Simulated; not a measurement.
Theory: DFT PBE, scalar-relativistic, plane waves, PAW. The screen uses 420 eV, coarse Γ-centred meshes (up to 0.6 Å⁻¹ on the start cell), Gaussian smearing of 0.2 eV, tolerances of 0.08 eV/Å and 0.8 GPa and 16 steps at most, with the symmetry of each start kept. Magnetic atoms start with parallel moments. Energies are free energies per atom, good to about 0.1 eV/atom between metallic cells, end volumes are rough, and groups of ends are read at 0.1 Å.

Two unrelaxed guesses for CoSi:

A.

Space group Pnma (No. 62). a = 6.150 Å, b = 3.300 Å, c = 4.540 Å, α = 90.00°, β = 90.00°, γ = 90.00°
```
atom  site  symmetry       x       y       z
  Co    4c       .m. 0.8200  0.7500  0.8800
  Si    4c       .m. 0.9640  0.7500  0.3900
```

B.

Space group Fm-3m (No. 225). a = 4.490 Å, b = 4.490 Å, c = 4.490 Å, α = 90.00°, β = 90.00°, γ = 90.00°
```json
{"atom": "Co", "site": "4b", "symmetry": "m-3m", "x": "0.5000", "y": "0.0000", "z": "0.0000"}
{"atom": "Si", "site": "4a", "symmetry": "m-3m", "x": "0.0000", "y": "0.0000", "z": "0.0000"}
```

Task: Does the order of the two change on relaxation?

Result: As given, B is lower by 0.19 eV/atom. Relaxed, A is lower by 0.43 eV/atom, so the order turns round. A goes from Pnma at 11.5 Å³/atom to Pnma at 11.0 Å³/atom and gains 0.71 eV/atom. B goes from Fm-3m at 11.3 Å³/atom to Fm-3m at 12.6 Å³/atom and gains 0.09 eV/atom. The closest pair in A goes from Si–Si at 1.98 Å to Co–Si at 2.34 Å. The closest pair in B goes from Co–Si at 2.24 Å to Co–Si at 2.33 Å. At the end: counting Si atoms around Co (those within 1.25 times the shortest such distance or 1.15 times the sum of covalent radii), A has Co 7 and B has Co 6. A holds Si–Si bonds in all directions (shortest 2.49 Å); in B the shortest Si–Si distance is 3.30 Å. The lowest end among all the guesses of this search lies 0.28 eV/atom under the better of the two.

The starting moments died out in these cells; another start or a finer mesh might hold them.

Timing: of two of the runs behind this (PBE cell relaxation; inputs of 2 to 8 atoms), the shorter needed 19 s of wall time and the longer 11 min, on one thread of Intel Xeon at 2.5 GHz (Skylake/Cascade Lake). Launch command: `dft run input.yaml --threads 1 --pin off --max-ram 2560MiB --backend cpu --events-out ev --progress --plain --runs-dir out`. The hosts were shared, and the program was a development build.
